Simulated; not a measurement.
## MgCrF6: settings compared

The input file (plane waves):

```yaml
crystal:
  lattice:
    - [5.192428, 0.0, 0.0]
    - [-2.61741, 4.718053, 0.0]
    - [0.0, 0.0, 12.965502]
  atoms:
    - { symbol: Cr, position: [0.133504, 0.877038, 0.136834], spin: 1.6 }
    - { symbol: F, position: [0.855303, 0.508995, 0.207982] }
    - { symbol: F, position: [0.368001, 0.682235, 0.093867] }
    - { symbol: F, position: [0.894354, 0.72343, 0.030757] }
    - { symbol: F, position: [0.441154, 0.201509, 0.054822] }
    - { symbol: F, position: [0.960888, 0.061123, 0.193967] }
    - { symbol: F, position: [0.366085, 0.992073, 0.248474] }
    - { symbol: Mg, position: [0.804331, 0.181472, 0.300534] }
kpoints:
  mp_grid: { grid: [4, 4, 1], shift: [0.0, 0.5, 0.0] }
magnetization:
  spin_polarized: true
scf:
  occupations: { method: gaussian, width: 0.1481 }
hamiltonian:
  pseudopotentials: { kind: paw }
  xc: r2scan
basis:
  ecutwfc: 500
output:
  forces: true
  stress: true
  eigenvalues: true
```

The command:

```bash
dft run input.yaml --threads 1 --pin off --max-ram 2560MiB --backend cpu --events-out ev --progress --plain --runs-dir out
```

Origin of the cell: a slab in vacuum, so it need not be a known compound.

Output of this run (shortened):

```
Pseudopotentials: kind: paw
Pseudopotential: Cr, paw, valence charge 14, recommended cutoff 500 eV (meta_gga), Cr.paw
Pseudopotential: F, paw, valence charge 7, recommended cutoff 500 eV (meta_gga), F.paw
Pseudopotential: Mg, paw, valence charge 10, recommended cutoff 500 eV (meta_gga), Mg.paw
Functional definition: r2SCAN
  exchange = r2scan_x(k0 = k0, k1 = k1, a1 = a1)
  correlation = r2scan_c
Crystal: 8 atoms, lattice volume = 317.631 Å³
Basis set: ecut = 500 eV, 8091 PW (Γ), exchange–correlation on 160×160×384 points (64 copies of the dense FFT grid, shifted against one another)
Bands: 42, of which v1, the nominal top of the filled ones, is band 33 counted from 1 (32 counted from 0)
Symmetry: 1 space group operations
[… 13 lines left out …]
Initial density: superposition of atomic densities (neutral atoms: chi_scale 0, normalization atom)
Starting moments: Σ|m| = 1.6 μB on 1 of 8 sites
Functional: x = r2scan, c = r2scan; τ floored in thin density (d = 2e-4 eV/Å³)
SCF iter   1: F=—  HF=-10178.816625 eV  Δρ=5.70e-2  dr2=4.24e1  dr2_τ=3.91e-1  dr2_m=3.81e-1  M=2.000 μB ∫|m|=2.037 μB
SCF iter   2: F=—  HF=-10171.892022 eV  Δρ=3.54e-2  dr2=2.14e1  dr2_τ=9.09e-2  dr2_m=2.67e-2  M=2.000 μB ∫|m|=2.053 μB  defer=47  κ⁻¹=1.0e0(r=1)
SCF iter   3: F=—  HF=-10169.310454 eV  Δρ=4.31e-2  dr2=3.36e1  dr2_τ=3.17e-1  dr2_m=3.28e-1  M=1.372 μB ∫|m|=2.408 μB  defer=27  κ⁻¹=2.8e-2(r=2)
SCF iter   4: F=—  HF=-10168.677888 eV  Δρ=1.33e-2  dr2=1.59e0  dr2_τ=5.91e-2  dr2_m=4.93e-2  M=2.000 μB ∫|m|=2.212 μB  defer=24  κ⁻¹=1.0e-2(r=3)
SCF iter   5: F=—  HF=-10168.764724 eV  Δρ=8.90e-3  dr2=9.27e-1  dr2_τ=1.71e-2  dr2_m=9.92e-3  M=2.000 μB ∫|m|=2.269 μB  defer=28  κ⁻¹=1.6e-3(r=4)
[… 41 lines left out …]
SCF iter  47: F=—  HF=-10168.745353 eV  Δρ=4.40e-6  dr2=1.02e-7  dr2_τ=1.23e-9  dr2_m=7.96e-9  M=2.000 μB ∫|m|=2.597 μB  defer=25  κ⁻¹=4.6e-4(r=8)
SCF iter  48: F=-10168.745352 eV  HF=-10168.745352 eV  Δρ=2.62e-6  dr2=1.87e-8  dr2_τ=3.75e-10  dr2_m=2.97e-9  M=2.000 μB ∫|m|=2.597 μB  κ⁻¹=4.0e-4(r=8)
SCF iter  49: F=-10168.745352 eV  HF=-10168.745352 eV  Δρ=1.93e-6  dr2=1.25e-8  dr2_τ=2.28e-10  dr2_m=9.57e-10  M=2.000 μB ∫|m|=2.597 μB
SCF iter  50: F=-10168.745352 eV  HF=-10168.745352 eV  Δρ=4.06e-6  dr2=1.52e-7  dr2_τ=9.47e-10  dr2_m=9.46e-9  M=2.000 μB ∫|m|=2.597 μB  defer=4  κ⁻¹=1.0e0(r=1)
SCF iter  51: F=-10168.745352 eV  HF=-10168.745352 eV  Δρ=1.31e-6  dr2=1.05e-8  dr2_τ=1.26e-10  dr2_m=9.09e-10  M=2.000 μB ∫|m|=2.597 μB
SCF 1 converged in 51 iterations: F = -10168.745352 eV  dr2 = 1.05e-8
this state was not tested for a lower state beside it, because the mixer in use, unlike msr1, does not test its closes by its own steps (another_mixer; see scf.mixing.algorithm and scf.lower_state_search)
SCF converged after 51 iterations
an eigenvalue changed by more than its tolerance at an iteration that met the thresholds in force, so the SCF went on 2 times, its first undamped step at iteration 49: the last check found none over its tolerance
Magnetization: 2.0001 μB (34.0000 up, 32.0000 down)
Absolute magnetization: 2.6064 μB (∫|ρ↑−ρ↓|, with the PAW one-centre terms)
Spin contamination: 0.1288 ħ² per cell (⟨S²⟩ above its minimum at these occupations)
Per-site moments (μB) at R_I (Å): [(1.640181, 0.728844), (0.005663, 0.835021), (-0.110911, 0.839241), (-0.062817, 0.728844), (-0.052101, 0.828499), (0.011307, 0.738165), (0.013160, 0.739238), (0.008682, 0.772123)]
Free energy (F): -10168.745352 eV
Harris-Foulkes:  -10168.745352 eV  (|F-HF|=1.15e-8)
Internal energy: -10168.716232 eV  (E = F + TS)
E sigma→0 (E₀):  -10168.730792 eV
Entropy (-TS):   -0.029120 eV (-3.640 meV/atom)
Fermi energy:    -2.751104 eV
--- Per-component energies (eV) ---
  E_band       = -1448.307801
  E_kinetic    = 1647.838329
  E_local      = -24644.906492  (includes V_loc(G=0)·N_el)
  E_nonlocal   = 606.995872
  E_hartree    = 11249.492202
  E_xc         = -633.402986
  E_vxc        = -928.761954  (∫ρ·V_xc dr)
  E_paw        = -2710.951917  (= ΣΔE_a)
  E_vpaw       = -696.247670  (= ΣTr[D̂ρ^β])
  E_aug_tail   = 0.006351  (compensation charges beyond the density's cutoff)
  E_vtau       = 67.788235  (kinetic-family band-sum trace: ∫τ·v_τ [+ j·A + Jᵃ·Aᵃ] dr)
  E_ewald      = 4316.699294
[… 8 lines left out …]
  atom   4  F      0.792487     1.157343     1.423170
  atom   5  F     -1.570456    -2.411722     1.930723
  atom   6  F     -1.191380     0.626840     1.382837
  atom   7  F      2.152543     0.871482     3.213512
  atom   8  Mg    -1.594050     0.689296    -3.847541
  max |Σ_I F_I| component: 4.85e-5 eV/Å
--- Stress (GPa, compression-positive) ---
       -2.108626      -0.723781       0.714584
       -0.723782      -3.146609       1.741898
        0.714579       1.741924      -3.271259
  P = ⅓ Tr σ = -2.8422 GPa (-28.422 kbar)
```

The same input was run again with these changes:

1. `basis.ecutrho_ratio` default → 9; `accuracy` default → low; `scf.convergence.dr2_threshold` default → 1.0e-09
2. `scf.algorithm` default → density_mixing; `hamiltonian.xc` r2scan → pbesol
3. `basis.ecutwfc` 500 → "33.1 Ry"; `scf.occupations.method` gaussian → fermi_dirac; `scf.occupations.width` 0.1481 → 0.1
4. `kpoints.mp_grid.grid` [4, 4, 1] → [5, 5, 1]; `scf.initial_density.chi_scale` default → 0.0; `basis.ecutrho_ratio` default → 8

```
 run        end  SCF iterations  P (GPa)  max force component (eV/Å)  moment (μB)  ΔE(σ→0) (meV/atom)
base  converged              51    -2.84                       7.551         2.00                   0
   1  converged              58    -2.84                       7.551         2.00                0.00
   2  converged              17    -2.88                       6.783         2.00                   –
   3  converged              43    -2.82                       7.425         2.01                1.35
   4  converged              48    -2.84                       7.552         2.00               -0.05
```

Energies are compared only where functional, datasets, charge and starting cell are the same.

Caveats of the base run: no dipole correction across the slab; one start, so the magnetic state may not be the lowest; stress and pressure are means over slab and vacuum; the given cell is far from equilibrium, with atoms too close or a volume far off; the k mesh is coarse if the cell is a metal.

Run 3: the cutoff lies below the datasets' advice.

The base run ran for 2.8 min on 1 thread of Intel(R) Xeon(R) 6975P-C (Granite Rapids), with other jobs on the host, peak memory 1.2 GiB, from the program's own first density.
